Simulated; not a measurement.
## Two states of YbGe₂Ru₂

```xyz
5
Lattice="4.2430 0.0000 0.0000 2.1209 -5.3640 0.0000 0.0000 0.0000 19.8299" Properties=species:S:1:pos:R:3 pbc="T T T"
Ge    1.8857   -2.6984   11.3299
Ge    4.2253   -4.3070    8.5000
Ru    4.0195   -3.8135   10.8141
Ru    1.9265   -3.1410    9.0071
Yb    4.1906   -0.8514    9.6230
```

Level: r2SCAN, with U_eff = 1.94 eV on Ru d (all-electron-ortho-atomic projectors), dipole correction along c; 500 eV; 5×4×1 (shifted by 0, 0.5, 0 steps) mesh; fermi-dirac occupations (width 0.1 eV); the program, fixed geometry.

State A: no moments (no spin polarisation). State B: Ru3 up, Ru4 up (collinear spin).

**Question.** Which state is lower, and how do they differ?

**Answer.** State B is lower by 62.9 meV an atom at zero smearing; in free energy at this smearing B lies -59.4 meV an atom from A.

```json
{"state": "A", "free energy (meV/atom)": "59.4", "largest moment in a small sphere (μB)": "0.00", "net moment (μB/cell)": "0.00", "gap on mesh (eV)": "metal", "pressure (GPa)": "-1.4", "largest force (eV/Å)": "1.39"}
{"state": "B", "free energy (meV/atom)": "0.0", "largest moment in a small sphere (μB)": "1.30", "net moment (μB/cell)": "2.71", "gap on mesh (eV)": "metal", "pressure (GPa)": "-0.4", "largest force (eV/Å)": "1.52"}
```

Origin: a slab in vacuum, so it need not be a known compound. Caveats: the exchange-correlation potential is rough where the density is thin; the k mesh is coarse if the cell is a metal; atoms or cell far from equilibrium; stress is the mean over slab and vacuum.

Of two timed runs behind this (inputs of 5 atoms), the shorter took 2.8 min of wall time and the longer 5.7 min, on one thread (processor not recorded). The program was a development build.
